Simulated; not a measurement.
**Relaxing cobalt (simple cubic)**

Computed with DFT, LDA (PW92), plane waves (420 eV) with PAW, scalar-relativistic. (PAW data from PBE, frozen cores regenerated.)

k-point mesh 14×14×14, Fermi-Dirac smearing 0.1 eV, no spin polarisation. Cell and atoms relax.

Starting structure:

```yaml
crystal:
  lattice:
    - [2.286848805, 0.0, 0.0]
    - [0.0, 2.286848805, 0.0]
    - [0.0, 0.0, 2.286848805]
  atoms:
    - { symbol: Co, position: [0.0, 0.0, 0.0] }
hamiltonian:
  xc: lda
  pseudopotentials:
    kind: paw
    paw:
      Co: "pseudopotentials/Co.paw"
basis:
  ecutwfc: 420
  fft_grid_basis: typed
kpoints:
  mp_grid: { grid: [14, 14, 14], shift: [0, 0, 0] }
magnetization:
  spin_polarized: false
scf:
  occupations: { method: fermi_dirac, width: 0.1 }
relax:
  max_steps: 60
  f_tol: 0.01
  cell: {}
output:
  write_density: true
  write_potential: true
  elf: true
  volumetric_format: npy
```

Question: What cell does the relaxation end in?

Answer: Pm-3m with a = 2.225 Å; 11.01 Å³ per atom against 11.96 at the start (-7.9 %).

Question: How much energy does the relaxation gain?

Answer: 49.8 meV per atom.

Path of the relaxation (the plane waves are chosen anew near the end, which can shift the energy a little):

```json
{"step": "0", "E − E(final) (meV/atom)": "49.82", "V (Å³/atom)": "11.959", "P (GPa)": "-15.58", "max force (eV/Å)": "0.000"}
{"step": "1", "E − E(final) (meV/atom)": "10.44", "V (Å³/atom)": "11.438", "P (GPa)": "-7.87", "max force (eV/Å)": "0.000"}
{"step": "2", "E − E(final) (meV/atom)": "-0.65", "V (Å³/atom)": "10.952", "P (GPa)": "1.40", "max force (eV/Å)": "0.000"}
{"step": "3", "E − E(final) (meV/atom)": "-0.84", "V (Å³/atom)": "11.023", "P (GPa)": "-0.09", "max force (eV/Å)": "0.000"}
{"step": "4", "E − E(final) (meV/atom)": "-0.84", "V (Å³/atom)": "11.018", "P (GPa)": "0.00", "max force (eV/Å)": "0.000"}
{"step": "5", "E − E(final) (meV/atom)": "0.00", "V (Å³/atom)": "11.018", "P (GPa)": "-0.13", "max force (eV/Å)": "0.000"}
{"step": "6", "E − E(final) (meV/atom)": "-0.01", "V (Å³/atom)": "11.012", "P (GPa)": "0.00", "max force (eV/Å)": "0.000"}
{"step": "7", "E − E(final) (meV/atom)": "0.00", "V (Å³/atom)": "11.012", "P (GPa)": "0.00", "max force (eV/Å)": "0.000"}
```

Spin polarisation is off here; a magnetic state may lie lower.

Cost: the run behind this took 5.9 s on 2 threads of Arm Neoverse V1. The host was shared, and the program was a development build.
